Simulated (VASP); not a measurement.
Runs of VASP 6.6.1 on YN. All rows change the cell; the cell of one of them follows. The structure is tetragonal, space group I-4m2 (No. 119). Conventional cell: a = 3.909 Å, b = 3.909 Å, c = 5.267 Å, α = 90.00°, β = 90.00°, γ = 90.00°. Y (site symmetry -4m2) is surrounded by 4 N at 2.36 Å. N (site symmetry -4m2) is surrounded by 4 Y at 2.36 Å. The cell was built by a generator and needn't be a form met in nature.

```tsv
level	cell	k mesh	smearing	exchange at q = 0	grid for exact exchange (PRECFOCK)	screening parameter	gap on the mesh (eV)	pressure (GPa)
PBE	biaxial_xy strain +5.0%	8 × 8 × 8	fermi-dirac 0.02 eV	-	-	-	(b)	-8.7
r2SCAN	uniaxial_x strain -2.1%	8 × 8 × 8	gaussian 0.01 eV	-	-	-	2.52	2.6
HSE06	uniaxial_z strain +2.0%	6 × 6 × 6	gaussian 0.01 eV	truncated	Normal	0.2079 1/A	(a)	-3.4
PBE	uniaxial_z strain +2.0%	8 × 8 × 8	fermi-dirac 0.02 eV	-	-	-	1.99	-1.6
```

Alike in all rows: task single point; potentials or basis VASP PAW PBE potentials, release 64 (Y_sv, N); no spin polarisation; cutoff (eV) 520.

Task: Fill in the values left out.

Result: (a) 2.96; (b) 1.76.

Caveats: the PAW data sets were made with another functional, which shifts forces and pressure a little (some runs).

A k mesh can miss the band edges, and the runs leave out spin-orbit coupling on Y.

Wall-clock times with 2 atoms in the input: PBE single point (2 runs), 16 to 17 s each; r2SCAN single point, 64 s; HSE06 single point, 30 min. They ran on one MPI rank of Intel Xeon 6975P-C (Granite Rapids). Launch command: `mpirun -np 1 vasp_std > vasp.out`. Each time covers all that its run computed. The hosts were shared with other jobs, which can slow a run.
